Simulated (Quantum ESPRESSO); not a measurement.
# Tuning the work function of Au(111), part 3 of 12

Aim: how a monolayer of each of several elements shifts the work function of Au(111).

Quantum ESPRESSO 7.5; plane-wave DFT, PBE, GBRV ultrasoft pseudopotentials.

So far. Step 4 (Ground state, clean face): Inside the slab this potential holds the local part of the pseudopotentials, which can be repulsive at the nuclei; only its value in the vacuum has a meaning of its own. Step 5 (Projections on atomic orbitals, clean face): The atomic orbitals miss 0.1 % of the occupied states; for empty states the projections can miss much more.

## (6) Relaxing the ions, Li overlayer

System of this step: Au(111), 5 layers, one monolayer of Li on fcc sites. The cell holds 6 atoms: 5 Au and 1 Li. Its edges and angles: a = 2.885 Å, b = 2.885 Å, c = 28.422 Å, α = 90.0°, β = 90.0°, γ = 60.0°. It derives from Au. Vacuum lies along c.

Input file Li.relax.in:

```
&control
  prefix = 'Li.relax'
  outdir = './out'
  pseudo_dir = './pseudo'
  nstep = 40
  forc_conv_thr = 0.001
  calculation = 'relax'
/
&system
  ibrav = 0
  nat = 6
  ntyp = 2
  ecutwfc = 40
  ecutrho = 200
  occupations = 'smearing'
  smearing = 'mv'
  degauss = 0.02
/
&electrons
  conv_thr = 1e-07
  mixing_beta = 0.4
  electron_maxstep = 120
  mixing_mode = 'local-TF'
/
&ions
/
ATOMIC_SPECIES
  Au  196.9666  au_pbe_v1.uspp.F.UPF
  Li  6.9400  li_pbe_v1.4.uspp.F.UPF
CELL_PARAMETERS angstrom
  2.88499566724111 0.00000000000000 0.00000000000000
  1.44249783362056 2.49847953763884 0.00000000000000
  0.00000000000000 0.00000000000000 28.42235639317470
ATOMIC_POSITIONS crystal
  Au  0.666666666700 0.666666666700 0.292023641009 0 0 0
  Au  0.000000000000 0.000000000000 0.374901677781 0 0 0
  Au  0.333333333300 0.333333333300 0.457779714553 0 0 0
  Au  0.666666666700 0.666666666700 0.540657751325
  Au  0.000000000000 0.000000000000 0.623535788096
  Li  0.333333333333 0.333333333333 0.695599437921
K_POINTS automatic
  12 12 1 0 0 0
```

The run is started by

```bash
$ OMP_NUM_THREADS=1 mpirun -n 4 pw.x -nk 4 -in Li.relax.in > Li.relax.out
```

Log:

```text
[banner, memory and clock lines left out]
Program PWSCF v.7.5 starts
[...]
Message from routine setup:
[...]
number of electrons       =        58.00
     number of Kohn-Sham states=           35
     kinetic-energy cutoff     =      40.0000  Ry
     charge density cutoff     =     200.0000  Ry
[...]
number of k points=    19  Marzari-Vanderbilt smearing, width (Ry)=  0.0200
[...]
Dense  grid:    66193 G-vectors     FFT dimensions: (  25,  25, 243)
[...]
negative rho (up, down):  7.014E-05 0.000E+00
     Starting wfcs are   50 randomized atomic wfcs
[...]
negative rho (up, down):  4.895E-01 0.000E+00
[...]
estimated scf accuracy    <    4200.55498787 Ry
[...]
negative rho (up, down):  5.983E-01 0.000E+00
[...]
estimated scf accuracy    <     139.68828221 Ry
[...]
negative rho (up, down):  6.979E-01 0.000E+00
[...]
estimated scf accuracy    <      55.56074715 Ry
[...]
negative rho (up, down):  5.760E-01 0.000E+00
[...]
estimated scf accuracy    <       4.49891505 Ry
[...]
negative rho (up, down):  2.933E-01 0.000E+00
[...]
estimated scf accuracy    <       3.57343374 Ry
[...]
negative rho (up, down):  9.257E-02 0.000E+00
[...]
estimated scf accuracy    <       3.48157823 Ry
[...]
negative rho (up, down):  2.726E-02 0.000E+00
[...]
estimated scf accuracy    <       3.90681223 Ry
[...]
negative rho (up, down):  4.664E-03 0.000E+00
[...]
estimated scf accuracy    <       2.12693103 Ry
[...]
negative rho (up, down):  4.173E-04 0.000E+00
[...]
estimated scf accuracy    <       1.83757571 Ry
[...]
negative rho (up, down):  1.063E-01 0.000E+00
[...]
estimated scf accuracy    <       1.64828802 Ry
[...]
negative rho (up, down):  9.761E-02 0.000E+00
[...]
estimated scf accuracy    <       0.35933461 Ry
[...]
negative rho (up, down):  7.262E-02 0.000E+00
[...]
estimated scf accuracy    <       0.19070385 Ry
[...]
negative rho (up, down):  1.550E-01 0.000E+00
[...]
estimated scf accuracy    <       0.33156049 Ry
[...]
negative rho (up, down):  3.328E-03 0.000E+00
[...]
estimated scf accuracy    <       8.51553080 Ry
[...]
negative rho (up, down):  5.212E-02 0.000E+00
[...]
estimated scf accuracy    <       0.13218954 Ry
[...]
negative rho (up, down):  6.644E-02 0.000E+00
[...]
estimated scf accuracy    <       1.23202239 Ry
[...]
negative rho (up, down):  9.893E-02 0.000E+00
[...]
estimated scf accuracy    <       0.71785955 Ry
[...]
negative rho (up, down):  4.702E-02 0.000E+00
[...]
estimated scf accuracy    <       0.20828762 Ry
[...]
negative rho (up, down):  8.740E-02 0.000E+00
[...]
estimated scf accuracy    <       0.20978706 Ry
[...]
negative rho (up, down):  6.813E-02 0.000E+00
[...]
estimated scf accuracy    <       0.03782043 Ry
[...]
negative rho (up, down):  6.835E-02 0.000E+00
[...]
estimated scf accuracy    <       0.02277161 Ry
[...]
negative rho (up, down):  2.471E-02 0.000E+00
[...]
estimated scf accuracy    <       0.19103577 Ry
[...]
negative rho (up, down):  2.849E-02 0.000E+00
[...]
estimated scf accuracy    <       0.00614165 Ry
[...]
negative rho (up, down):  1.740E-02 0.000E+00
[...]
estimated scf accuracy    <       0.00761264 Ry
[...]
negative rho (up, down):  2.803E-03 0.000E+00
[...]
estimated scf accuracy    <       0.00067248 Ry
[...]
negative rho (up, down):  9.993E-04 0.000E+00
[...]
estimated scf accuracy    <       0.00022378 Ry
[...]
negative rho (up, down):  5.148E-04 0.000E+00
[...]
estimated scf accuracy    <       0.00004204 Ry
[...]
negative rho (up, down):  6.367E-05 0.000E+00
[...]
estimated scf accuracy    <       0.00002096 Ry
[...]
negative rho (up, down):  4.463E-05 0.000E+00
[...]
estimated scf accuracy    <       0.00000467 Ry
[...]
negative rho (up, down):  7.466E-05 0.000E+00
[...]
estimated scf accuracy    <       0.00000030 Ry
[...]
negative rho (up, down):  8.460E-05 0.000E+00
[...]
estimated scf accuracy    <       0.00000044 Ry
[...]
negative rho (up, down):  8.190E-05 0.000E+00
[...]
estimated scf accuracy    <       0.00000012 Ry
[...]
negative rho (up, down):  6.854E-05 0.000E+00
[...]
the Fermi energy is     4.5214 ev
!    total energy              =    -589.39650155 Ry
     estimated scf accuracy    <       0.00000001 Ry
     smearing contrib. (-TS)   =      -0.00042044 Ry
     internal energy E=F+TS    =    -589.39608111 Ry
[...]
one-electron contribution =   -4601.52955822 Ry
     hartree contribution      =    2346.50703938 Ry
     xc contribution           =    -314.70312621 Ry
     ewald contribution        =    1980.32956394 Ry
     convergence has been achieved in  33 iterations
     negative rho (up, down):  6.854E-05 0.000E+00
[...]
Total force =     0.025204     Total SCF correction =     0.000492
[...]
negative rho (up, down):  6.749E-05 0.000E+00
[...]
negative rho (up, down):  6.123E-05 0.000E+00
[...]
estimated scf accuracy    <       0.00004008 Ry
[...]
negative rho (up, down):  4.740E-05 0.000E+00
[...]
estimated scf accuracy    <       0.00002247 Ry
[...]
negative rho (up, down):  4.277E-05 0.000E+00
[...]
estimated scf accuracy    <       0.00000315 Ry
[...]
negative rho (up, down):  4.179E-05 0.000E+00
[...]
estimated scf accuracy    <       0.00000045 Ry
[...]
negative rho (up, down):  4.551E-05 0.000E+00
[...]
estimated scf accuracy    <       0.00000020 Ry
[...]
negative rho (up, down):  6.720E-05 0.000E+00
[...]
the Fermi energy is     4.5208 ev
!    total energy              =    -589.39707131 Ry
     estimated scf accuracy    <       0.00000006 Ry
     smearing contrib. (-TS)   =      -0.00043760 Ry
     internal energy E=F+TS    =    -589.39663370 Ry
[...]
one-electron contribution =   -4596.94209454 Ry
     hartree contribution      =    2344.22962921 Ry
     xc contribution           =    -314.70149527 Ry
     ewald contribution        =    1978.01732689 Ry
     convergence has been achieved in   6 iterations
     negative rho (up, down):  6.720E-05 0.000E+00
[...]
Total force =     0.020244     Total SCF correction =     0.000315
[...]
negative rho (up, down):  6.587E-05 0.000E+00
[...]
negative rho (up, down):  6.323E-05 0.000E+00
[...]
estimated scf accuracy    <       0.00003018 Ry
[...]
negative rho (up, down):  5.593E-05 0.000E+00
[...]
estimated scf accuracy    <       0.00000747 Ry
[...]
negative rho (up, down):  3.966E-05 0.000E+00
[...]
estimated scf accuracy    <       0.00000119 Ry
[...]
negative rho (up, down):  3.997E-05 0.000E+00
[...]
estimated scf accuracy    <       0.00000039 Ry
[...]
negative rho (up, down):  4.164E-05 0.000E+00
[...]
estimated scf accuracy    <       0.00000011 Ry
[...]
negative rho (up, down):  4.653E-05 0.000E+00
[...]
estimated scf accuracy    <       0.00000012 Ry
[...]
negative rho (up, down):  5.013E-05 0.000E+00
[...]
estimated scf accuracy    <       0.00000002 Ry
[...]
negative rho (up, down):  5.639E-05 0.000E+00
[...]
estimated scf accuracy    <          7.2E-09 Ry
[...]
negative rho (up, down):  5.796E-05 0.000E+00
[...]
estimated scf accuracy    <       0.00000001 Ry
[...]
negative rho (up, down):  5.918E-05 0.000E+00
[...]
estimated scf accuracy    <          7.0E-09 Ry
[...]
negative rho (up, down):  5.992E-05 0.000E+00
[...]
the Fermi energy is     4.5331 ev
!    total energy              =    -589.39842251 Ry
     estimated scf accuracy    <          3.1E-10 Ry
     smearing contrib. (-TS)   =      -0.00054454 Ry
     internal energy E=F+TS    =    -589.39787798 Ry
[...]
one-electron contribution =   -4568.17809316 Ry
     hartree contribution      =    2329.88247009 Ry
     xc contribution           =    -314.69393926 Ry
     ewald contribution        =    1963.59168436 Ry
     convergence has been achieved in  12 iterations
     negative rho (up, down):  5.992E-05 0.000E+00
[...]
Total force =     0.009272     Total SCF correction =     0.000063
[...]
negative rho (up, down):  5.954E-05 0.000E+00
[...]
negative rho (up, down):  6.544E-05 0.000E+00
[...]
estimated scf accuracy    <       0.00019014 Ry
[...]
negative rho (up, down):  7.470E-05 0.000E+00
[...]
estimated scf accuracy    <       0.00006734 Ry
[...]
negative rho (up, down):  7.424E-05 0.000E+00
[...]
estimated scf accuracy    <       0.00000348 Ry
[...]
negative rho (up, down):  7.127E-05 0.000E+00
[...]
estimated scf accuracy    <       0.00000072 Ry
[...]
negative rho (up, down):  6.777E-05 0.000E+00
[...]
estimated scf accuracy    <       0.00000012 Ry
[...]
negative rho (up, down):  6.635E-05 0.000E+00
[...]
estimated scf accuracy    <       0.00000001 Ry
[...]
negative rho (up, down):  6.251E-05 0.000E+00
[...]
estimated scf accuracy    <          7.2E-09 Ry
[...]
negative rho (up, down):  6.163E-05 0.000E+00
[...]
estimated scf accuracy    <          6.4E-09 Ry
[...]
negative rho (up, down):  5.955E-05 0.000E+00
[...]
the Fermi energy is     4.5352 ev
!    total energy              =    -589.39858607 Ry
     estimated scf accuracy    <          1.1E-09 Ry
     smearing contrib. (-TS)   =      -0.00058535 Ry
     internal energy E=F+TS    =    -589.39800072 Ry
[...]
one-electron contribution =   -4557.42320972 Ry
     hartree contribution      =    2324.51562639 Ry
     xc contribution           =    -314.69118017 Ry
     ewald contribution        =    1958.20076278 Ry
     convergence has been achieved in   9 iterations
     negative rho (up, down):  5.955E-05 0.000E+00
[...]
Total force =     0.010605     Total SCF correction =     0.000112
[...]
negative rho (up, down):  5.991E-05 0.000E+00
[...]
negative rho (up, down):  8.012E-05 0.000E+00
[...]
estimated scf accuracy    <       0.00065644 Ry
[...]
negative rho (up, down):  1.220E-04 0.000E+00
[...]
estimated scf accuracy    <       0.00023321 Ry
[...]
negative rho (up, down):  1.303E-04 0.000E+00
[...]
estimated scf accuracy    <       0.00001361 Ry
[...]
negative rho (up, down):  1.240E-04 0.000E+00
[...]
estimated scf accuracy    <       0.00000315 Ry
[...]
negative rho (up, down):  1.123E-04 0.000E+00
[...]
estimated scf accuracy    <       0.00000065 Ry
[...]
negative rho (up, down):  1.026E-04 0.000E+00
[...]
estimated scf accuracy    <       0.00000030 Ry
[...]
negative rho (up, down):  8.395E-05 0.000E+00
[...]
estimated scf accuracy    <       0.00000014 Ry
[...]
negative rho (up, down):  8.325E-05 0.000E+00
[...]
estimated scf accuracy    <       0.00000007 Ry
[...]
negative rho (up, down):  6.317E-05 0.000E+00
[...]
estimated scf accuracy    <       0.00000004 Ry
[...]
negative rho (up, down):  6.326E-05 0.000E+00
[...]
estimated scf accuracy    <          6.9E-09 Ry
[...]
negative rho (up, down):  6.018E-05 0.000E+00
[...]
negative rho (up, down):  8.038E-04 0.000E+00
[...]
estimated scf accuracy    <       0.00399466 Ry
[...]
negative rho (up, down):  8.521E-04 0.000E+00
[...]
estimated scf accuracy    <       0.00027304 Ry
[...]
negative rho (up, down):  9.340E-04 0.000E+00
[...]
estimated scf accuracy    <       0.00017245 Ry
[...]
negative rho (up, down):  8.184E-04 0.000E+00
[...]
estimated scf accuracy    <       0.00001457 Ry
[...]
negative rho (up, down):  5.772E-04 0.000E+00
[...]
estimated scf accuracy    <       0.00000815 Ry
[...]
negative rho (up, down):  4.146E-04 0.000E+00
[...]
estimated scf accuracy    <       0.00000639 Ry
[...]
negative rho (up, down):  2.196E-04 0.000E+00
[...]
estimated scf accuracy    <       0.00000269 Ry
[...]
negative rho (up, down):  8.940E-05 0.000E+00
[...]
estimated scf accuracy    <       0.00000049 Ry
[...]
negative rho (up, down):  8.075E-05 0.000E+00
[...]
estimated scf accuracy    <       0.00000007 Ry
[...]
negative rho (up, down):  7.117E-05 0.000E+00
[...]
estimated scf accuracy    <       0.00000002 Ry
[...]
negative rho (up, down):  6.254E-05 0.000E+00
[...]
estimated scf accuracy    <          6.8E-09 Ry
[...]
negative rho (up, down):  6.075E-05 0.000E+00
[...]
the Fermi energy is     4.5238 ev
!    total energy              =    -589.39992290 Ry
     estimated scf accuracy    <          2.3E-09 Ry
     smearing contrib. (-TS)   =      -0.00098288 Ry
     internal energy E=F+TS    =    -589.39894002 Ry
[...]
one-electron contribution =   -4469.28737740 Ry
     hartree contribution      =    2280.48961101 Ry
     xc contribution           =    -314.65693416 Ry
     ewald contribution        =    1914.05576052 Ry
     convergence has been achieved in  13 iterations
     negative rho (up, down):  6.075E-05 0.000E+00
[...]
Total force =     0.009134     Total SCF correction =     0.000216
[...]
negative rho (up, down):  6.009E-05 0.000E+00
[...]
negative rho (up, down):  1.653E-04 0.000E+00
[...]
estimated scf accuracy    <       0.00561789 Ry
[...]
negative rho (up, down):  5.141E-04 0.000E+00
[...]
estimated scf accuracy    <       0.00212006 Ry
[...]
negative rho (up, down):  5.831E-04 0.000E+00
[...]
estimated scf accuracy    <       0.00015553 Ry
[...]
negative rho (up, down):  6.137E-04 0.000E+00
[...]
estimated scf accuracy    <       0.00006599 Ry
[...]
negative rho (up, down):  5.210E-04 0.000E+00
[...]
estimated scf accuracy    <       0.00000688 Ry
[...]
negative rho (up, down):  3.662E-04 0.000E+00
[...]
estimated scf accuracy    <       0.00000406 Ry
[...]
negative rho (up, down):  2.526E-04 0.000E+00
[...]
estimated scf accuracy    <       0.00000270 Ry
[...]
negative rho (up, down):  1.263E-04 0.000E+00
[...]
estimated scf accuracy    <       0.00000052 Ry
[...]
negative rho (up, down):  7.684E-05 0.000E+00
[...]
estimated scf accuracy    <       0.00000010 Ry
[...]
negative rho (up, down):  7.081E-05 0.000E+00
[...]
estimated scf accuracy    <       0.00000002 Ry
[...]
negative rho (up, down):  6.447E-05 0.000E+00
[...]
estimated scf accuracy    <          7.3E-09 Ry
[...]
negative rho (up, down):  6.018E-05 0.000E+00
[...]
```

Elapsed: 11 min, on 4 MPI ranks of Arm Neoverse V1, shared host; peak memory 0.82 GiB; 43 min of CPU time.

Relaxation path:

```
step  energy less that of the first step (eV)  largest force (eV/Å)
   1                                   0.0000                0.6048
   2                                  -0.0078                0.5046
   3                                  -0.0142                0.3963
   4                                  -0.0208                0.2585
   5                                  -0.0261                0.1862
   6                                  -0.0284                0.2180
   7                                  -0.0311                0.2124
   8                                  -0.0359                0.2401
   9                                  -0.0421                0.2462
  10                                  -0.0466                0.1977
  11                                  -0.0488                0.1543
  12                                  -0.0503                0.1698
  13                                  -0.0520                0.1511
  14                                  -0.0540                0.0788
  15                                  -0.0546                0.0386
  16                                  -0.0548                0.0102
```

The atoms that moved most (Å):

```
atom     dx     dy     dz  length
 Au5  0.000  0.000  0.245   0.245
 Li6  0.000  0.000  0.205   0.205
 Au4  0.000  0.000  0.089   0.089
```

The relaxed structure:

```xyz
6
Lattice="2.8850 0.0000 0.0000 1.4425 2.4985 0.0000 0.0000 0.0000 28.4224" Properties=species:S:1:pos:R:3
Au    2.8850    1.6657    8.3000
Au    0.0000    0.0000   10.6556
Au    1.4425    0.8328   13.0112
Au    2.8850    1.6657   15.4557
Au    0.0000    0.0000   17.9674
Li    1.4425    0.8328   19.9751
```

The relaxation lowers the energy by 9 meV an atom. On the free atoms the largest force ends at 0.010 eV/Å.

Read from the output:

* free energy: -8019.2027 eV
* Fermi energy: 4.503 eV

[end of part 3 of 12]

[Logs are printed without paths, hosts, clocks, repeated set-up lines and the standing remarks that a program may print on its own settings, such as how far it seeks lower states.]

[Hosts, paths, dates, database ids (printed as entryN), source tags and the programs' standing remarks are cut or masked in the printed files.]

[Maps of the electrostatic potential energy from the unnamed code leave out the sawtooth potential of an applied field or a dipole correction, so their vacuum need not be flat; planar profiles and work functions include it.]
